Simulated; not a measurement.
All numbers below come from an electronic-structure code, DFT PBE, scalar-relativistic, plane waves, PAW. All cells share a 420 eV cutoff and Γ-centred k meshes spaced about 0.3 Å⁻¹ or finer (0.25 for metals, 2π included). No spin polarisation in the final relaxations.

These are static total energies at zero pressure. All come from trial cells, and lower structures may exist.

Question: Order these relaxed structures of Zr2Pb2O3 by energy, lowest first, with the energy over the lowest of them.
A.

Space group P4/mmm (No. 123). a = 3.159 Å, b = 3.159 Å, c = 13.145 Å, α = 90.00°, β = 90.00°, γ = 90.00°
```json
{"atom": "Zr", "site": "2g", "symmetry": "4mm", "x": "0.0000", "y": "0.0000", "z": "0.8528"}
{"atom": "Pb", "site": "2h", "symmetry": "4mm", "x": "0.5000", "y": "0.5000", "z": "0.6217"}
{"atom": "O", "site": "1a", "symmetry": "4/mmm", "x": "0.0000", "y": "0.0000", "z": "0.0000"}
{"atom": "O", "site": "2h", "symmetry": "4mm", "x": "0.5000", "y": "0.5000", "z": "0.8519"}
```

B.

Space group I2_13 (No. 199). a = 8.835 Å, b = 8.835 Å, c = 8.835 Å, α = 90.00°, β = 90.00°, γ = 90.00°
```tsv
atom	site	symmetry	x	y	z
Zr	8a	.3.	0.2148	0.2148	0.2148
Pb	8a	.3.	0.0751	0.5751	0.9249
O	12b	2..	0.2500	0.0000	0.2500
```

C.

Space group P-3m1 (No. 164). a = 3.344 Å, b = 3.344 Å, c = 14.501 Å, α = 90.00°, β = 90.00°, γ = 120.00°
```tsv
atom	site	symmetry	x	y	z
Zr	2d	3m.	0.6667	0.3333	0.9082
Pb	2d	3m.	0.3333	0.6667	0.4022
O	2d	3m.	0.3333	0.6667	0.8460
O	1a	-3m.	0.0000	0.0000	0.0000
```

Answer: C (0 meV/atom), A (23 meV/atom), B (110 meV/atom). Forms: C P-3m1; A P4/mmm; B I2_13. Counting O atoms around Pb and Zr (those within 1.25 times the shortest such distance or 1.15 times the sum of covalent radii; a plus sign parts nearer from farther groups; the shortest distance is added where it exceeds 1.18 times the sum of covalent radii): C has Zr 3+3, Pb 3 from 4.1 Å; A has Zr 1+4, Pb 1 from 3.0 Å; B has Zr 3, Pb 3+3 from 3.3 Å.

Weakly bound directions are ill-defined at this level, which has no dispersion term (P-3m1), and this can change margins and order among such cells. Spin–orbit coupling, which can matter for Pb, is left out. The zero gap of I2_13 may come from the functional, which often closes small gaps, or the cell may be a true semimetal. The P-3m1 cell has imaginary phonons, to 193i cm⁻¹ on its k mesh, which in a cell without a gap can be an artefact. Without a clear test, and held by symmetry: P4/mmm and I2_13.

Some structure types and database cells were kept out of the candidates from the start, so a known form may be missing.

Time and hardware: 6 of the runs behind this (PBE cell relaxation; inputs of 7 to 14 atoms) needed 62 s to 6.7 min of wall time each (median 3.8 min), on one thread of Intel Xeon at 2.5 GHz (Skylake/Cascade Lake). Launch command: `dft run input.yaml --threads 1 --pin off --max-ram 2560MiB --backend cpu --events-out ev --progress --plain --runs-dir out`. The hosts were shared, so the times are rough. The program was a development build.
